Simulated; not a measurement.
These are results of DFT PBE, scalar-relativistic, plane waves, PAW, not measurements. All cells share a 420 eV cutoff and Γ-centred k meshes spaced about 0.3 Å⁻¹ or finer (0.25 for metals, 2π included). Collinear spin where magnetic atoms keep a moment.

Relaxed structures of KTi₄Zn₂, with energies over the first row. Coordination counts all near atoms (those within 1.25 times the shortest distance at each site; a slash parts the counts of unlike sites).

```csv
#,form,sites,V (Å³/atom),coordination,ΔE (meV/atom),moments
1,P4mm,"K 1a; Ti 1a, 1b, 2c; Zn 2c",23.1,"K 12, Ti 8/12, Zn 8",0,no moments
2,Pmmm,"K 1d; Ti 1b, 1e, 2t; Zn 2q",22.9,"K 12, Ti 8/12, Zn 8",61,no moments
3,P4/mmm,"K 1b; Ti 4i; Zn 1a, 1c",22.6,"K 12, Ti 8, Zn 12",164,no moments
```

A further structure, relaxed alike (no moments):

```
CELL_PARAMETERS angstrom
3.87330 0.00000 0.00000
0.00000 3.87330 0.00000
0.00000 0.00000 10.62653
ATOMIC_POSITIONS crystal
K 0.50000 0.50000 0.00000
Ti 0.50000 0.00000 0.30471
Ti 0.00000 0.50000 0.69529
Ti 0.50000 0.50000 0.50000
Ti 0.00000 0.00000 0.50000
Zn 0.50000 0.00000 0.69588
Zn 0.00000 0.50000 0.30412
```

Problem. Where does it fall in the ranking, and at what energy?

Solution. It falls between rows 1 and 2, 19 meV/atom above row 1, with space group P-4m2 (No. 115) and 22.8 Å³/atom. Counting all near atoms, this cell and row 1 both have K 12, Ti 8/12, Zn 8. K is surrounded by 4 Zn at 3.77 Å, 4 Ti at 3.77 Å and 4 K at 3.87 Å; Ti on a site of symmetry 2mm is surrounded by 4 Zn at 2.74 Å, 4 Ti at 2.84 Å and 2 K at 3.77 Å; Ti on a site of symmetry -4m2 is surrounded by 8 Ti at 2.74–2.84 Å and 4 Zn at 2.84 Å; Zn has 8 Ti at 2.74–2.84 Å and 2 K at 3.77 Å; 1 more site not described.

Even the lowest cell shown lies +0.14 eV/atom against the elements' standard structures at this level. For metals, differences of a few meV/atom aren't resolved. A magnetic state wasn't ruled out in cells without spin, among them Pmmm. Trial moments fell under 0.15 μB along the way in P4mm, P-4m2 and P4/mmm; another start might hold them. With atoms moved at random, row 1 ended within 5 meV/atom of its own energy, in a cell of lower symmetry. With atoms moved at random, row 2 and the further cell came back. Row 3 had no clear such test and can be a saddle point. Some candidate types were left out of the draw beforehand, so a known form may be missing.

Wall times, where recorded: PBE single point (4 runs, 7 atoms), 15 to 30 s each on one thread; PBE cell relaxation (4 runs, 7 atoms), 69 s to 4 min each on one thread; PBE phonon run, 9.6 min on 3 threads. They ran on Intel Xeon 6975P-C (Granite Rapids). Launch command of the longest: `dft run input.yaml --threads 3 --pin off --max-ram 7680MiB --backend cpu --events-out ev --progress --plain --runs-dir out`. Each time covers all that its run computed. The hosts were shared with other jobs. The program was a development build.
